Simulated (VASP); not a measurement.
# MoS2: single point with PBEsol+D3(BJ)

Slab: MoS2, a slab with vacuum.

```
S Mo
1.0
     3.14619    0.00000    0.00000
    -1.57309    2.72468    0.00000
     0.00000    0.00000   24.52000
S Mo
2 1
Direct
  0.66667 0.33333 0.31259
  0.66667 0.33333 0.43914
  0.33333 0.66667 0.37597
```

The cell was built by a generator and needn't be a form met in nature.

```
Program                : VASP 6.6.1
Task                   : single point
Functional             : PBEsol
Dispersion             : D3(BJ)
Potentials or basis    : VASP PAW PBE potentials, release 64 (S, Mo_sv)
Cutoff                 : 520 eV
k mesh                 : 12 × 12 × 1
Occupations            : gaussian, width 0.04 eV
Spin                   : no spin polarisation
Dipole correction      : yes
Further INCAR settings : ALGO = Normal; EDIFF = 1e-06; NBANDS = 20
```

The largest force is 0.084 eV/Å and the band gap on the k mesh is 1.78 eV, direct. The dispersion energy per atom is -0.246 eV and the ionisation potential of the upper face is 5.96 eV.

Forces in eV/Å, atoms in the order of the input:
```
S    0.000  0.000 -0.005
S    0.000  0.000  0.084
Mo   0.000  0.000 -0.079
```

Levels at points of the mesh, in eV from the valence-band top:
```tsv
k point	band 9	band 10	band 11	band 12	band 13	band 14	band 15	band 16	band 17	band 18
(0.00, 0.00, 0.00)	-2.65	-1.81	-1.48	-1.48	-0.03	2.90	2.90	3.19	3.19	5.53
(0.50, 0.00, 0.00)	-4.17	-3.22	-1.89	-0.90	-0.64	2.39	2.91	3.98	4.51	6.22
```

Wall time 2.4 min on 1 thread of Intel(R) Xeon(R) Platinum 8259CL CPU @ 2.50GHz (Skylake/Cascade Lake) (shared host), peak memory 0.35 GiB.

Caveat: the PAW data sets were made with another functional, which shifts forces and pressure a little. PBEsol gaps usually lie below the measured ones, often by a third to a half.
